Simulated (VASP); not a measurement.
# Zn₁₆S₁₅: finite-size correction: vacancy of S, charge 2

Zn₁₆S₁₅, defect, 31 atoms in the cell. PBE, charged point defect in a supercell; PAW potentials Zn, S (PBE set).

Defect: vacancy of S; Charge (e): 2.

## Input

INCAR.step1:
```
SYSTEM = Zn16S15
  PREC = Accurate
  ENCUT = 420
  EDIFF = 1E-7
  ISMEAR = 0
  SIGMA = 0.05
  ALGO = Normal
  LREAL = .False.
  LASPH = .True.
  NELM = 100
  LWAVE = .False.
  LCHARG = .False.
  IBRION = 2
  NSW = 30
  ISIF = 3
  EDIFFG = -0.005
  KPAR = 4
```

INCAR.step2, as INCAR.step1 but for:
```
- ENCUT = 420
- EDIFF = 1E-7
- IBRION = 2
- NSW = 30
- ISIF = 3
- EDIFFG = -0.005
+ ENCUT = 390
+ EDIFF = 1E-8
+ LEPSILON = .True.
```

INCAR.step3:
```
SYSTEM = Zn16S15
  PREC = Accurate
  ENCUT = 330
  EDIFF = 1E-6
  ISMEAR = 0
  SIGMA = 0.05
  ALGO = Normal
  LREAL = Auto
  LASPH = .True.
  NELM = 100
  LWAVE = .False.
  LCHARG = .False.
  KPAR = 2
  NCORE = 2
```

INCAR.step5, as INCAR.step3 but for:
```
- LWAVE = .False.
+ LWAVE = .True.
+ NELECT = 280.0
```

INCAR.step6, as INCAR.step5 but for:
```
- LWAVE = .True.
+ LWAVE = .False.
+ LMONO = .True.
+ EPSILON = 5.963
+ DIPOL = 0.33333 0.16667 0.44250
```

INCAR.step7, as INCAR.step6 but for:
```
- LMONO = .True.
+ IDIPOL = 4
```

KPOINTS.step1:
```
k-points
0
Gamma
  7 7 4
```

KPOINTS.step3:
```
Automatic mesh
0
Gamma
  2 2 1
  0 0 0
```

POSCAR.step1:
```
ZnS
1.0
    3.8110000000      0.0000000000      0.0000000000
   -1.9055000000      3.3004228100      0.0000000000
    0.0000000000      0.0000000000      6.2340000000
Zn S
2 2
Direct
    0.6666666700      0.3333333300      0.5000000000
    0.3333333300      0.6666666700      0.0000000000
    0.6666666700      0.3333333300      0.8850000000
    0.3333333300      0.6666666700      0.3850000000
```

POSCAR.step2:
```
ZnS
1.0
    3.8446923452      0.0000000000      0.0000000000
   -1.9223461726      3.3296012367      0.0000000000
    0.0000000000      0.0000000000      6.3035373293
Zn S
2 2
Direct
    0.6666666700      0.3333333300      0.5052565260
    0.3333333300      0.6666666700      0.0052565260
    0.6666666700      0.3333333300      0.8797434740
    0.3333333300      0.6666666700      0.3797434740
```

POSCAR.step3:
```
ZnS
1.0
    7.6893846903      0.0000000000      0.0000000000
   -3.8446923452      6.6592024735      0.0000000000
    0.0000000000      0.0000000000     12.6070746585
Zn S
16 16
Direct
    0.3333333350      0.1666666650      0.2526282630
    0.3333333350      0.1666666650      0.7526282630
    0.3333333350      0.6666666650      0.2526282630
    0.3333333350      0.6666666650      0.7526282630
    0.8333333350      0.1666666650      0.2526282630
    0.8333333350      0.1666666650      0.7526282630
    0.8333333350      0.6666666650      0.2526282630
    0.8333333350      0.6666666650      0.7526282630
    0.1666666650      0.3333333350      0.0026282630
    0.1666666650      0.3333333350      0.5026282630
    0.1666666650      0.8333333350      0.0026282630
    0.1666666650      0.8333333350      0.5026282630
    0.6666666650      0.3333333350      0.0026282630
    0.6666666650      0.3333333350      0.5026282630
    0.6666666650      0.8333333350      0.0026282630
    0.6666666650      0.8333333350      0.5026282630
    0.3333333350      0.1666666650      0.4398717370
    0.3333333350      0.1666666650      0.9398717370
    0.3333333350      0.6666666650      0.4398717370
    0.3333333350      0.6666666650      0.9398717370
    0.8333333350      0.1666666650      0.4398717370
    0.8333333350      0.1666666650      0.9398717370
    0.8333333350      0.6666666650      0.4398717370
    0.8333333350      0.6666666650      0.9398717370
    0.1666666650      0.3333333350      0.1898717370
    0.1666666650      0.3333333350      0.6898717370
    0.1666666650      0.8333333350      0.1898717370
    0.1666666650      0.8333333350      0.6898717370
    0.6666666650      0.3333333350      0.1898717370
    0.6666666650      0.3333333350      0.6898717370
    0.6666666650      0.8333333350      0.1898717370
    0.6666666650      0.8333333350      0.6898717370
```

POSCAR.step4:
```
Zn16S15
1.0
    7.6893846903      0.0000000000      0.0000000000
   -3.8446923452      6.6592024735      0.0000000000
    0.0000000000      0.0000000000     12.6070746585
Zn S
16 15
Direct
    0.3333333350      0.1666666650      0.2526282630
    0.3333333350      0.1666666650      0.7526282630
    0.3333333350      0.6666666650      0.2526282630
    0.3333333350      0.6666666650      0.7526282630
    0.8333333350      0.1666666650      0.2526282630
    0.8333333350      0.1666666650      0.7526282630
    0.8333333350      0.6666666650      0.2526282630
    0.8333333350      0.6666666650      0.7526282630
    0.1666666650      0.3333333350      0.0026282630
    0.1666666650      0.3333333350      0.5026282630
    0.1666666650      0.8333333350      0.0026282630
    0.1666666650      0.8333333350      0.5026282630
    0.6666666650      0.3333333350      0.0026282630
    0.6666666650      0.3333333350      0.5026282630
    0.6666666650      0.8333333350      0.0026282630
    0.6666666650      0.8333333350      0.5026282630
    0.3333333350      0.1666666650      0.9398717370
    0.3333333350      0.6666666650      0.4398717370
    0.3333333350      0.6666666650      0.9398717370
    0.8333333350      0.1666666650      0.4398717370
    0.8333333350      0.1666666650      0.9398717370
    0.8333333350      0.6666666650      0.4398717370
    0.8333333350      0.6666666650      0.9398717370
    0.1666666650      0.3333333350      0.1898717370
    0.1666666650      0.3333333350      0.6898717370
    0.1666666650      0.8333333350      0.1898717370
    0.1666666650      0.8333333350      0.6898717370
    0.6666666650      0.3333333350      0.1898717370
    0.6666666650      0.3333333350      0.6898717370
    0.6666666650      0.8333333350      0.1898717370
    0.6666666650      0.8333333350      0.6898717370
```

Commands (each step's output is kept before the next begins):
```
cat potpaw_PBE.64/Zn/POTCAR potpaw_PBE.64/S/POTCAR > POTCAR
cp INCAR.step1 INCAR
cp KPOINTS.step1 KPOINTS
cp POSCAR.step1 POSCAR
mpirun -np 4 vasp_std > vasp.out
rm WAVECAR CHG
cp INCAR.step2 INCAR
cp POSCAR.step2 POSCAR
mpirun -np 4 vasp_std > vasp.out
rm WAVECAR CHG
cp INCAR.step3 INCAR
cp KPOINTS.step3 KPOINTS
cp POSCAR.step3 POSCAR
mpirun -np 4 vasp_std > vasp.out
rm WAVECAR CHG
cp POSCAR.step4 POSCAR
mpirun -np 4 vasp_std > vasp.out
rm WAVECAR CHG
cp INCAR.step5 INCAR
mpirun -np 4 vasp_std > vasp.out
cp INCAR.step6 INCAR
mpirun -np 4 vasp_std > vasp.out
cp INCAR.step7 INCAR
mpirun -np 4 vasp_std > vasp.out
```

## Result

- Level over the valence top, corrected by a screened point charge and aligned potentials (eV): 0.25
- Uncorrected level (eV): 0.49
- Point-charge term (eV): 1.405
- Alignment term (eV): -0.927
- Cube root of the cell's volume (Å): 8.64

Level of the charged state (eV over the valence top):

| Treatment | eV |
|---|---|
| none | 0.49 |
| point charge in the crystal's dielectric | -0.21 |
| and potentials aligned far from the defect | 0.25 |

What VASP's own tags add to the energy:

| Tag | eV |
|---|---|
| LMONO with EPSILON | 1.401 |

Supercell on the primitive cell's vectors: (2 0 0), (0 2 0), (0 0 2).

Limits: the atoms stay at their places in the host, so the level is that of the unrelaxed defect; PBE's gap of the host is below the measured one, so levels near the band edges can shift or sink into the bands; in a cell of 32 atoms the defect feels its images, and a larger cell can move the energy by tenths of an eV.

VASP 6.6.1 took 518 s on 4 cores (AMD EPYC 9R14 (Zen 4)), a shared host.
